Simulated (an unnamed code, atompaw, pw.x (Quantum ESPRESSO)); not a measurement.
**From atom to crystal: PAW (atompaw) potential for C (Z = 6)**

atompaw 4.2.0.5 input, output lines left out:

```
C 6
GGA-PBE scalarrelativistic loggrid 1500 logderivrange -3 5 201
2 2 0 0 0 0
2 1 2
0 0 0
c
v
v
2
2.85 2.15 2.55 1.45
y
-0.45
n
y
0.3
n
y
0.5
n
custom polynom vanderbiltortho gaussian
bessel
0.90
0.90
2.85
2.85
2.85
```

Atomic tests: cutoffs needed: 50 Ry and 70 Ry (the cutoffs (Ry, on a coarse ladder) from which the occupation-weighted sum of valence levels, in a spherical-Bessel basis at the reference potential, stays within 10 and 1 mRy of its value at 400 Ry); ghost test: no extra level below or beside the all-electron valence levels (s, p, d, f tested) (spherical-Bessel basis up to 400 Ry, 20 bohr box); lowest eigenvalue of the overlap operator: 0.94 (p channel).

Crystal test: bcc C in pw.x 7.5, no spin, 18³ k-points, Fermi–Dirac smearing 0.01 Ry, cutoffs 85/850 Ry. The lattice is a test structure that the element need not adopt, and mesh and smearing are coarse.

pw.x input:

```
&control
  calculation='scf', prefix='x', pseudo_dir='./', outdir='./tmp', tstress=.true., disk_io='low'
/
&system
  ibrav=0, nat=1, ntyp=1, ecutwfc=85, ecutrho=850, nbnd=9,
  occupations='smearing', smearing='fd', degauss=0.01
/
&electrons
  conv_thr=1e-09, mixing_beta=0.4, electron_maxstep=70
/
ATOMIC_SPECIES
C 1.0 C.UPF
CELL_PARAMETERS angstrom
  -1.17891406 1.17891406 1.17891406
  1.17891406 -1.17891406 1.17891406
  1.17891406 1.17891406 -1.17891406
ATOMIC_POSITIONS crystal
C 0.0000 0.0000 0.0000
K_POINTS automatic
18 18 18 0 0 0
```

```bash
pw.x < C.scf.in > C.scf.out
```

Q: How does the run end?

A: It converges; the pressure is 46.79 GPa against 4.10 GPa from all-electron LAPW. The largest radius (2.85 bohr) exceeds half the bond length (1.93 bohr), so the spheres overlap, which is one possible source of error among others. This is a poor potential for the solid. The log shows:

```
Message from routine setup:
     using ibrav=0 with symmetry is DISCOURAGED, use correct ibrav instead
     lattice parameter (alat)  =       3.8587  a.u.
     unit-cell volume          =      44.2286 (a.u.)^3
     number of electrons       =         4.00
     number of Kohn-Sham states=            9
     kinetic-energy cutoff     =      85.0000  Ry
     charge density cutoff     =     850.0000  Ry
     scf convergence threshold =      1.0E-09
     Exchange-correlation= SLA PW PBX PBC
     number of k points=   195  Fermi-Dirac smearing, width (Ry)=  0.0100
     iteration #  1     ecut=    85.00 Ry     beta= 0.40
     total energy              =     -18.08330493 Ry
     estimated scf accuracy    <       0.00203248 Ry
     iteration #  2     ecut=    85.00 Ry     beta= 0.40
     total energy              =     -18.08740780 Ry
     estimated scf accuracy    <       0.00085595 Ry
     iteration #  3     ecut=    85.00 Ry     beta= 0.40
     total energy              =     -18.08763981 Ry
     estimated scf accuracy    <       0.00000615 Ry
     iteration #  4     ecut=    85.00 Ry     beta= 0.40
     total energy              =     -18.08764210 Ry
     estimated scf accuracy    <       0.00000017 Ry
     iteration #  5     ecut=    85.00 Ry     beta= 0.40
     total energy              =     -18.08764223 Ry
     estimated scf accuracy    <          2.6E-09 Ry
     iteration #  6     ecut=    85.00 Ry     beta= 0.40
     total energy              =     -18.08764223 Ry
     estimated scf accuracy    <          3.9E-09 Ry
     iteration #  7     ecut=    85.00 Ry     beta= 0.40
     the Fermi energy is    11.4107 ev
!    total energy              =     -18.08764223 Ry
     estimated scf accuracy    <          1.8E-10 Ry
     smearing contrib. (-TS)   =      -0.00157688 Ry
     convergence has been achieved in   7 iterations
          total   stress  (Ry/bohr**3)                   (kbar)     P=      467.93
```

Cost: one of the runs behind this, made with atompaw, took 1.1 s on one thread (processor not recorded). Command: `atompaw < C.input > C.log`.
